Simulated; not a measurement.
Level of theory: DFT PBE, scalar-relativistic, plane waves, PAW. Settings: cutoff 420 eV, Γ-centred meshes spaced at most about 0.3 Å⁻¹, and about 0.25 Å⁻¹ or finer for metals (2π included), Gaussian smearing. No spin polarisation.

The zero of energy is the elements' standard structures at the same level (O₂ as a molecule); no fitted shifts are applied.

These are static total energies at zero pressure. The comparison covers the computed candidates alone. Spin–orbit coupling, which can matter for Te, is left out. The reference form of Te is held partly by dispersion forces, which this level lacks.

A search for Cd3Te2O gave 4 distinct relaxed structures. Coordination counts O or Te atoms around Cd (for each partner element, those within 1.25 times its shortest distance or 1.15 times the sum of covalent radii, where it is the nearest in units of that sum or under 1.3; the shortest distance is added where it is long for a bond; a slash parts the counts of unlike sites). Cells relaxed within their symmetry can be saddle points.

Problem. What is the best candidate for Cd3Te2O?

Solution. The one with space group P-3m1 (No. 164), reached from: Ge3Te2Se type (P-3m1). It has a = 4.006 Å, c = 9.943 Å, 23.0 Å³/atom, no gap on the mesh. Cd on a site of symmetry -3m has 6 Te at 2.99 Å; around Cd on a site of symmetry 3m lie 3 O at 2.58 Å, 3 Te at 3.02 Å and 3 Cd at 3.24 Å; around Te lie 6 Cd at 2.99–3.02 Å; O is surrounded by 6 Cd at 2.58 Å. Its energy over the elements is −0.32 eV/atom. A negative formation energy is needed for stability but isn't enough: competing phases decide. An observed structure of this formula, if there is one, may be missing.

```xyz
6
Lattice="4.0062 0.0000 0.0000 -2.0031 3.4695 0.0000 0.0000 0.0000 9.9432" Properties=species:S:1:pos:R:3 pbc="T T T"
Cd    0.0000    0.0000    4.9716
Cd    0.0000    2.3130    1.1360
Cd    2.0031    1.1565    8.8072
Te    0.0000    2.3130    6.8639
Te    2.0031    1.1565    3.0793
O     0.0000    0.0000    0.0000
```

Problem. How much higher is the P-6m2 structure with 24.4 Å³/atom and coordination Cd 2/6/12 from 4.2 Å (reached from: random cell)?

Solution. 0.55 eV/atom. It has no gap on its mesh.

Problem. How much higher is the P6/mmm structure with 33.0 Å³/atom and coordination Cd 4 (reached from: PrAl3Ni2 type (P6/mmm))?

Solution. 0.76 eV/atom. It has no gap on its mesh.
